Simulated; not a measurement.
Input

```yaml
crystal:
  lattice:
    - [0.0, 2.1829684234, 2.1829684234]
    - [2.1829684234, 0.0, 2.1829684234]
    - [2.1829684234, 2.1829684234, 0.0]
  atoms:
    - { symbol: Zr, position: [0.0, 0.0, 0.0] }
hamiltonian:
  xc: revpbe
  pseudopotentials:
    kind: paw
    paw:
      Zr: "pseudopotentials/Zr.paw"
basis:
  ecutwfc: 420
  fft_grid_basis: typed
kpoints:
  mp_grid: { grid: [13, 13, 13], shift: [0, 0, 0] }
magnetization:
  spin_polarized: false
scf:
  occupations: { method: fermi_dirac, width: 0.1 }
  lower_state_search: "off"
output:
  stress: true
```

Output

```
Engine: dft, aarch64-unknown-linux-gnu
Pseudopotentials: kind: paw
Pseudopotential: Zr, paw, valence charge 12, recommended cutoff 420 eV (normal) 
Functional definition: revPBE
  parameter kappa = 1.245
  parameter beta = 0.06672455060314922
  exchange = pbe_x(kappa = kappa, mu = beta*pi^2/3)
  correlation = pbe_c(beta = beta)
Crystal: 1 atoms, lattice volume = 20.805 Å³
Basis set: ecut = 420 eV, 411 PW (Γ)
Bands: 10, of which v1, the nominal top of the filled ones, is band 6 counted from 1 (5 counted from 0)
Symmetry: 48 space group operations
Space group: Fm-3m (ITA 225), of the structure as read, at distance tolerance 2.8e-5 Å
k-points: 84 of 2197
Non-local potential: Zr, projectors of the file, l = 0: 3, l = 1: 2, l = 2: 2, l = 3: 2
PAW form: soft (Blöchl's): semilocal exchange-correlation on the pseudo side does not see the compensation charge
PAW frozen core: Zr, regenerated for the run's functional, and the local potential with it (the file was generated under x = pbe(κ = 0.804, μ = 0.2195149727645171), c = pbe(β = 0.06672455060314922))
PAW one-centre angular grid: Zr, 590 points (default); XC on 64 Gauss nodes
Initial density: superposition of atomic densities (neutral atoms: chi_scale 0, normalization atom), corrected by the library's trained network
Initial wavefunctions: pseudopotential atomic-orbital guess
Functional: x = revpbe(κ = 1.245, μ = 0.2195149727645171), c = pbe(β = 0.06672455060314922)
SCF iter   1: F=—  HF=-4188.569813 eV  |F-HF|=—  |Δ(HF+E_count)|=         —  Δρ=3.64e-3  dr2=1.65e-3  ethr=1.77e-3  ⟨swp⟩=5.0  Hψ=4702  notcnv=0
SCF iter   2: F=—  HF=-4188.569840 eV  |F-HF|=—  |Δ(HF+E_count)|=   2.65e-5  Δρ=1.72e-3  dr2=3.39e-4  ethr=1.38e-5  ⟨swp⟩=1.1  Hψ=1526  notcnv=0
SCF iter   3: F=—  HF=-4188.569927 eV  |F-HF|=—  |Δ(HF+E_count)|=   8.78e-5  Δρ=1.30e-4  dr2=1.34e-6  ethr=2.83e-6  ⟨swp⟩=2.0  Hψ=974  notcnv=0
SCF iter   4: F=—  HF=-4188.569929 eV  |F-HF|=—  |Δ(HF+E_count)|=   1.61e-6  Δρ=3.14e-5  dr2=7.67e-8  ethr=1.11e-8  ⟨swp⟩=2.1  Hψ=1340  notcnv=0
iter 5 did not close the SCF: its close was put off for the readings that it lacked (scf_convergence_deferred on its scf_iter line)
SCF iter   5: F=-4188.569929 eV  HF=-4188.569929 eV  |F-HF|=1.11e-9  |Δ(HF+E_count)|=   8.06e-8  Δρ=4.03e-6  dr2=1.32e-9  ethr=6.40e-10  ⟨swp⟩=2.8  Hψ=1351  notcnv=0
SCF iter   6: F=-4188.569929 eV  HF=-4188.569929 eV  |F-HF|=7.00e-11  |Δ(HF+E_count)|=   1.23e-9  Δρ=1.47e-6  dr2=1.74e-10  ethr=1.10e-11  ⟨swp⟩=1.2  Hψ=2526  notcnv=0
SCF 1 converged in 6 iterations: F = -4188.569929 eV  dr2 = 1.74e-10
SCF converged after 6 iterations
Free energy (F): -4188.569929 eV
Harris-Foulkes:  -4188.569929 eV  (|F-HF|=7.00e-11)
Internal energy: -4188.525819 eV  (E = F + TS)
E sigma→0 (E₀):  -4188.547874 eV
Entropy (-TS):   -0.044110 eV (-44.110 meV/atom)
Fermi energy:    15.874227 eV
--- Per-component energies (eV) ---
  E_band       = -71.809854
  E_kinetic    = 336.179778
  E_local      = -573.185651  (includes V_loc(G=0)·N_el)
  E_nonlocal   = 80.509929
  E_hartree    = 178.675973
  E_xc         = -162.840384
  E_vxc        = -192.289659  (∫ρ·V_xc dr)
  E_paw        = -2959.047189  (= ΣΔE_a)
  E_vpaw       = -80.376059  (= ΣTr[D̂ρ^β])
  E_aug_tail   = 0.000025  (compensation charges beyond the density's cutoff)
  E_ewald      = -1088.762420
  E_core_change = -0.055881  (= ΣΔE_core)
  E_smearing   = -0.044110  (= −TS)
  E_closure    = 0.000000  (closes the sum)
  Σ components = -4188.569929   (vs F -4188.569929, Δ=0.00e0)
--- Stress (GPa, compression-positive) ---
       13.657086       0.000000       0.000000
        0.000000      13.657086       0.000000
        0.000000      -0.000000      13.657086
  P = ⅓ Tr σ = 13.6571 GPa (136.571 kbar)
```

Run time: the revPBE equation of state behind this took 0.71 s (wall time) on 2 threads (processor not recorded). The program was a development build.
